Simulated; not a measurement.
Level of theory: DFT PBE, scalar-relativistic, plane waves, PAW. Plane waves to 420 eV, a 12×12×12 mesh through Γ for the 5-atom cell and 0.02 eV Gaussian smearing; no spin polarisation.

Formation energies are uncorrected and count from the elements' standard states at the same level.

Q: Give a relaxed trial structure of a trigonal semiconductor that holds Se and 1 more element, with a gap near 1.9 eV, a formation energy near −1.74 eV/atom and about 31 Å³ per atom, in a cell of 5 atoms.

A: Lu2Se3, space group R-3m (No. 166). Lu has 3 Se at 2.71 Å and 3 Se at 2.99 Å; Se on a site of symmetry 3m has 3 Lu at 2.71 Å; Se on a site of symmetry -3m is surrounded by 6 Lu at 2.99 Å.

```
Lu Se
1.0
     2.02506    1.16917   10.94143
    -2.02506    1.16917   10.94143
     0.00000   -2.33834   10.94143
Lu Se
2 3
Direct
  0.72327 0.72327 0.72327
  0.27673 0.27673 0.27673
  0.43158 0.43158 0.43158
  0.56842 0.56842 0.56842
  0.00000 0.00000 0.00000
```

| Property | Result |
| --- | --- |
| Volume per atom | 31.1 Å³ |
| Density | 6.3 g/cm³ |
| Formation energy | −1.742 eV/atom |
| Gap on the 12×12×12 mesh of the 5-atom cell | 1.91 eV |

The structure comes from a generated guess, relaxed at this level; another structure or a mixture of phases may lie lower. The answer needn't be unique; the calculation gave this one.

Weakly bound directions are ill-defined at this level, which has no dispersion term. Kohn–Sham gaps at this level usually fall short of measured ones. The reference form of Se is held partly by dispersion forces, which this level lacks. A structure relaxed within its symmetry needn't be a true minimum.

Wall-clock times with 5 atoms in the input, where recorded: PBE single point, 17 s; PBE cell relaxation, 5 min. They ran on one thread of Arm Neoverse V2. Launch command: `dft run input.yaml --threads 1 --pin off --max-ram 3072MiB --backend cpu --events-out ev --progress --plain --runs-dir out`. Each time covers all that its run computed. The hosts were shared with other jobs. The program was a development build.
